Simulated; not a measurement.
Method: DFT PBE, scalar-relativistic, plane waves, PAW. All cells share a 420 eV cutoff and Γ-centred k meshes spaced about 0.3 Å⁻¹ or finer (0.25 for metals, 2π included). No spin polarisation.

These are static total energies at zero pressure.

Two forms of Zr5N2 were relaxed alike.

A.

```
CELL_PARAMETERS angstrom
3.27349 0.00000 0.00000
-1.63674 2.83492 0.00000
0.00000 0.00000 13.20666
ATOMIC_POSITIONS crystal
Zr 0.66667 0.33333 0.79666
Zr 0.33333 0.66667 0.60540
Zr 0.33333 0.66667 0.20334
Zr 0.66667 0.33333 0.39460
Zr 0.00000 0.00000 0.00000
N 0.00000 0.00000 0.69781
N 0.00000 0.00000 0.30219
```

B.

```
CELL_PARAMETERS angstrom
1.63245 0.94250 13.24934
-1.63245 0.94250 13.24934
0.00000 -1.88500 13.24934
ATOMIC_POSITIONS crystal
Zr 0.59844 0.59844 0.59844
Zr 0.20189 0.20189 0.20189
Zr 0.40156 0.40156 0.40156
Zr 0.79811 0.79811 0.79811
Zr 0.00000 0.00000 0.00000
N 0.89981 0.89981 0.89981
N 0.10019 0.10019 0.10019
```

Question: Which form is favoured at zero pressure, and by what margin per atom?

Answer: A is lower, by 12 meV/atom. A has space group P-3m1 (No. 164), 17.5 Å³/atom and no gap on its mesh; B has space group R-3m (No. 166), 17.5 Å³/atom and no gap. Counting Zr atoms around N (those within 1.25 times the shortest such distance or 1.15 times the sum of covalent radii, 1.27 where that leaves under three), A and B both have N 6. Both come from trial cells of a structure search.

For metals, differences of a few meV/atom aren't resolved. Trial moments fell under 0.15 μB along the way in P-3m1 and R-3m; another start might hold them. With atoms moved at random, A came back. B had no clear such test and can be a saddle point.

Wall time of the runs with 7 atoms in the input, where recorded: PBE single point (2 runs), 11 to 25 s each; PBE cell relaxation (2 runs), 88 s to 3.4 min each. They ran on one thread of Intel Xeon 6975P-C (Granite Rapids). Launch command: `dft run input.yaml --threads 1 --pin off --max-ram 2560MiB --backend cpu --events-out ev --progress --plain --runs-dir out`. Each time covers all that its run computed. The hosts were shared, and the program was a development build.
